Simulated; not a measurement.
Level of theory: DFT PBE, scalar-relativistic, plane waves, PAW. Settings: cutoff 420 eV, Γ-centred meshes spaced at most about 0.3 Å⁻¹, and about 0.25 Å⁻¹ or finer for metals (2π included), Gaussian smearing. No spin polarisation.

Temperature and zero-point effects are left out.

Two relaxed structures of TePd2Se5:

A. Space group Cmcm (No. 63), orthorhombic, a = 3.794 Å, b = 11.957 Å, c = 15.997 Å. Te is surrounded by 4 Se at 2.79–2.85 Å; Pd is surrounded by 6 Se at 2.54–2.67 Å; Se on a site of symmetry m has 2 Pd at 2.54 Å, 1 Se at 2.72 Å and 1 Te at 2.79 Å; Se on a site of symmetry m2m is surrounded by 2 Pd at 2.67 Å and 2 Te at 2.85 Å; around Se on a second site of symmetry m lie 3 Pd at 2.54–2.63 Å.

B. Space group P-3m1 (No. 164), trigonal, a = 3.861 Å, c = 14.755 Å. Around Te lie 6 Se at 2.82 Å; around Pd lie 3 Se at 2.51 Å and 3 Se at 2.73 Å; around Se on a site of symmetry 3m lie 3 Te at 2.82 Å; around Se on a site of symmetry -3m lie 6 Pd at 2.73 Å; Se on a second site of symmetry 3m is surrounded by 3 Pd at 2.51 Å.

Question: Which would you expect to be lower, and how large is the difference?

Answer: A is lower, by 15 meV/atom. A has space group Cmcm (No. 63), 22.7 Å³/atom and no gap on its mesh; B has space group P-3m1 (No. 164), 23.8 Å³/atom and no gap. Counting Se atoms around Pd and Te (those within 1.25 times the shortest such distance or 1.15 times the sum of covalent radii, 1.27 where that leaves under three), A has Te 4, Pd 6 and B has Te 6, Pd 6. Both come from invented guesses.

For metals, differences of a few meV/atom aren't resolved. Weakly bound directions are ill-defined at this level, which has no dispersion term (P-3m1), and this can change margins and order among such cells. These runs have no spin–orbit coupling, which can matter for Te. Cells relaxed within their symmetry can be saddle points.
